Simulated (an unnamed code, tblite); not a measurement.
TlBr: GFN2-xTB, run from Python

These are simulated results from tblite 0.8.0, not measurements. The cell was built from a prototype and was relaxed with r2SCAN in plane waves (unnamed code). It may be hypothetical. It is a single sheet, repeated along a and b, with vacuum along c. All runs are without spin polarisation.

In-plane lattice: a = 4.360 Å, b = 4.360 Å, γ = 120.0°; thickness between the outer nuclei 1.64 Å. Tl is surrounded by 3 Br at 3.00 Å; Br is surrounded by 3 Tl at 3.00 Å.

tblite solves periodic systems at the zone centre alone, so the script builds a cluster of 3×3×1 conventional cells (18 atoms), which folds in a coarse mesh of k points.

run.py reads:

```python
import json
from ase import Atoms
from ase.build import make_supercell
from ase.units import Bohr, GPa, Hartree
from tblite.interface import Calculator

atoms = Atoms(['Tl', 'Br'],
              cell=[[4.360228, -0.0, -0.0], [-2.180114, 3.776068, 0.0], [-0.0, 0.0, 24.6]],
              scaled_positions=[[0.333333, 0.666667, 0.300087], [0.666667, 0.333333, 0.36658]],
              pbc=True)
cluster = make_supercell(atoms, [[3, 0, 0], [0, 3, 0], [0, 0, 1]])
calc = Calculator('GFN2-xTB', cluster.numbers, cluster.positions / Bohr, lattice=cluster.cell[:] / Bohr, periodic=cluster.pbc)
calc.set('temperature', 0.02 / Hartree)
calc.set('max-iter', 150)
res = calc.singlepoint()
levels = res.get('orbital-energies') * Hartree
nv = round(res.get('orbital-occupations').sum() / 2)
cells = len(cluster) // len(atoms)
out = {'energy_per_cell': res.get('energy') * Hartree / cells, 'homo': levels[nv - 1], 'lumo': levels[nv],
       'stress': (-res.get('virial') * Hartree / cluster.get_volume() / GPa).tolist(), 'charges': res.get('charges')[:len(atoms)].tolist(), 'electrons': 2 * nv / cells}
json.dump(out, open('results.json', 'w'))
for key, value in out.items():
    print(key, value)
```

Command: `python run.py`.

Output:

```
------------------------------------------------------------
  cycle        total energy    energy error   density error
------------------------------------------------------------
      1     -52.00845368889  -5.2009182E+01   2.3164605E-01
      2     -52.24212774066  -2.3367405E-01   1.2891639E-01
      3     -52.24349510016  -1.3673595E-03   6.0458633E-02
      4     -52.24392426456  -4.2916440E-04   9.4727564E-03
      5     -52.24391011598   1.4148578E-05   3.3915049E-03
      6     -52.24397154702  -6.1431035E-05   1.9328237E-03
      7     -52.24397933540  -7.7883830E-06   3.1263449E-04
      8     -52.24398017044  -8.3504062E-07   2.7938575E-05
      9     -52.24398017521  -4.7709889E-09   1.6426687E-06
------------------------------------------------------------

energy_per_cell -157.95901244412596
homo -11.0885830147394
lumo -4.732311337041793
stress [[-0.11972354589263091, -1.986000744737856e-05, -8.397273310437483e-06], [-1.9860007447374958e-05, -0.11974622053515872, 4.942845869090007e-06], [-8.39727331043932e-06, 4.94284586908811e-06, -0.15222279935128977]]
charges [0.18198046832950376, -0.18197780510863582]
electrons 10.0
```

The cycle table is in hartree for the whole cluster, and the lines after it are in eV (the energy for one cell). The printed stress is in GPa and positive in compression, and the pressure is its mean diagonal, here averaged over the vacuum too.

GFN2-xTB gives a gap of 6.36 eV. On the same cell, plane-wave PBE (unnamed code, 12×12×1 k points and the special points) gives a gap of 3.06 eV and r2SCAN a gap of 3.58 eV; on shared hosts these took about 29 and 71 core-seconds on the 2-atom cell. Spin-orbit coupling, left out in all these runs, can cut or reorder the gap by tenths of an eV, up to about 1 eV with Pb or Bi. xTB was fitted to molecules, so gaps, charges and pressures of solids can be far off, and the gap also depends on the size of the cluster.

xTB was fitted mostly to molecules, and a small cluster samples few k points, so gaps, pressures and kinks along a curve can be far from a solid's.

Spin-orbit coupling is left out; in compounds of Pb, Bi, Tl or Hg it can lower a gap by up to about 1 eV, split its edges or invert the bands.
